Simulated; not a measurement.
Tetradymite Bi₂Se₂S, relaxed with r2SCAN+rVV10. It is trigonal, R-3m (No. 166); conventional cell a = 4.095 Å, c = 28.894 Å, 27.98 Å³ an atom. Bi has 3 Se at 2.84 Å and 3 S at 2.98 Å; Se has 3 Bi at 2.84 Å; S has 6 Bi at 2.98 Å.

5 runs of a PAW code on this cell differ in the functional (and in the settings that go with it). Levels are in eV from each run's valence top; v1 is the last filled band, c1 the first empty one.

Run A, mean stress +0.1 GPa (compression positive):
```tsv
point	v4	v3	v2	v1	c1	c2
Γ	-1.85	-1.45	-1.45	0.00	0.78	2.09
T	-1.63	-1.63	-1.36	-0.49	1.12	2.30
H₂	-2.90	-2.13	-1.22	-0.83	2.38	3.13
L	-3.09	-2.24	-1.59	-0.70	1.56	2.73
S₀	-3.18	-2.07	-1.27	-0.84	2.40	3.36
F	-2.10	-1.99	-1.92	-1.15	2.02	2.74
```

Run B, mean stress +0.1 GPa (compression positive):
```tsv
point	v4	v3	v2	v1	c1	c2
Γ	-1.92	-1.50	-1.50	0.00	1.35	2.68
T	-1.69	-1.69	-1.40	-0.52	1.71	2.90
H₂	-3.01	-2.23	-1.28	-0.87	2.98	3.77
L	-3.19	-2.33	-1.65	-0.73	2.15	3.34
S₀	-3.30	-2.16	-1.34	-0.89	3.00	4.00
F	-2.18	-2.06	-1.99	-1.20	2.62	3.35
```

Run C, mean stress -2.2 GPa (compression positive):
```tsv
point	v4	v3	v2	v1	c1	c2
Γ	-1.58	-1.17	-1.17	0.00	0.21	1.55
T	-1.39	-1.34	-1.34	-0.50	0.63	1.75
H₂	-2.59	-1.84	-1.03	-0.70	1.78	2.46
L	-2.73	-1.96	-1.28	-0.60	0.98	2.14
S₀	-2.85	-1.78	-1.10	-0.70	1.80	2.67
F	-1.92	-1.74	-1.59	-1.02	1.45	2.13
```

Run D, mean stress +2.1 GPa (compression positive):
```tsv
point	v4	v3	v2	v1	c1	c2
Γ	-1.59	-1.21	-1.21	0.00	0.34	1.62
T	-1.38	-1.38	-1.34	-0.47	0.70	1.82
H₂	-2.58	-1.86	-1.04	-0.71	1.86	2.55
L	-2.73	-1.96	-1.33	-0.61	1.08	2.21
S₀	-2.84	-1.80	-1.11	-0.72	1.88	2.76
F	-1.90	-1.74	-1.63	-1.02	1.54	2.22
```

Run E, mean stress +0.9 GPa (compression positive):
```tsv
point	v4	v3	v2	v1	c1	c2
Γ	-1.72	-1.33	-1.33	0.00	0.60	1.77
T	-1.50	-1.50	-1.30	-0.44	0.91	1.97
H₂	-2.70	-1.98	-1.12	-0.76	2.11	2.80
L	-2.88	-2.06	-1.46	-0.64	1.33	2.39
S₀	-2.96	-1.92	-1.17	-0.77	2.13	3.01
F	-1.95	-1.84	-1.76	-1.06	1.77	2.43
```

Q: Match the runs to LDA, PBE, r2SCAN, HSE06, PBE0.

A: A is HSE06, B is PBE0, C is LDA, D is PBE, E is r2SCAN. In order of the gap: LDA 0.21, PBE 0.34, r2SCAN 0.60, HSE06 0.78, PBE0 1.35 eV.

All values are calculated for a non-magnetic cell, which may be hypothetical.

Spin-orbit coupling is left out; in compounds of Pb, Bi, Tl or Hg it can lower a gap by up to about 1 eV, split its edges or invert the bands.

The program warns that its thresholds are loose for a hybrid's stress.

Run times: 7 timed runs behind this (inputs of 5 atoms) needed 8.9 s to 2.3 min of wall time each (median 45 s), on 2 threads of AMD EPYC 7R13 (Zen 3), plus one NVIDIA H100 GPU for 2 of the runs. Among them: LDA single point, 8.9 s on 2 threads; PBE band structure, 11 s on 2 threads; r2SCAN single point, 16 s on 2 threads; r2SCAN+rVV10 relaxation, 76 s on 2 threads; HSE06 single point, 1.8 min on one NVIDIA H100 GPU, with 2 threads; PBE0 single point, 2.3 min on one NVIDIA H100 GPU, with 2 threads. The times give a sense of scale, and aren't a controlled comparison. The hosts were shared, and the program was a development build.
